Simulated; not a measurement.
**B started at a second open point in zincblende GaAs, 65 atoms, charge +2**

All numbers come from an electronic-structure code (PAW, plane waves, no spin–orbit coupling) at the single k point (¼, ¼, ¼) without its symmetry partners. The atoms were relaxed with PBEsol in a fixed cell; other functionals are single points on those atoms unless said otherwise. The valence top and gap of the host come from its small cell on a dense mesh, with the band extrema sought between the mesh points, lined up by the mean potential, PBEsol gap 0.42 eV, r²SCAN gap 0.99 eV. The charge correction uses an assumed dielectric constant of 12.9.

Cell: a = 11.320 Å, b = 11.320 Å, c = 11.320 Å, α = 90.00°, β = 90.00°, γ = 90.00°.

Nearest atoms after relaxation, from the placed atom (for vacancies from the middle of the vacant sites): Ga at 1.97 Å, As at 2.10 Å, As at 2.10 Å, As at 2.14 Å, Ga at 3.57 Å, Ga at 3.57 Å.

Chemical potentials μ are those of reference phases of the elements at zero temperature by the same functional (the usual solids, diamond for C, grey Sn, and the molecules H2, N2, O2, F2, Cl2, Br2 and S8).

| functional | E(defect) − E(host) − Σ nμ + q·E_VBM (eV) | monopole (eV) | alignment (eV) | formation energy at E_F = VBM (eV) | moment (μB) | wall time, shared host |
| --- | --- | --- | --- | --- | --- | --- |
| PBEsol | 3.10 | 0.56 | -0.10 | 3.56 | 0.6 | 28 s on NVIDIA GB200 (relaxation) |
| r²SCAN | 3.43 | 0.56 | -0.09 | 3.90 | 1.0 | 9 s on NVIDIA GB200 |

(1) How does the monopole term follow by hand for this cubic cell?

r²SCAN one-electron levels near the gap (the ten most localised at most), from the host's valence top, not corrected for the charge's images:

```tsv
level (eV)	spin	filling	atoms sharing it	element of the atom with most weight
-0.17	up	1.00	51.3	spread
-0.16	down	1.00	51.3	spread
-0.07	up	0.98	51.8	spread
0.01	down	0.02	50.6	spread
```

The charge may sit partly in a band of the host, at the cell's one k point and not at the band edge; then the formation energy is too high and the charge correction doesn't apply as it stands.

All elements are taken at their own reference at once; growth conditions shift these energies, within the limits that competing phases set.

One k point and a cell of this size can leave errors of several tenths of an eV in such numbers.

Results:

(1) q²·α·e²/(4πε₀)/(2εL) with the Madelung constant α = 2.837 and e²/4πε₀ = 14.40 eV·Å: 4 × 2.837 × 14.40 / (2 × 12.9 × 11.320) = 0.56 eV.
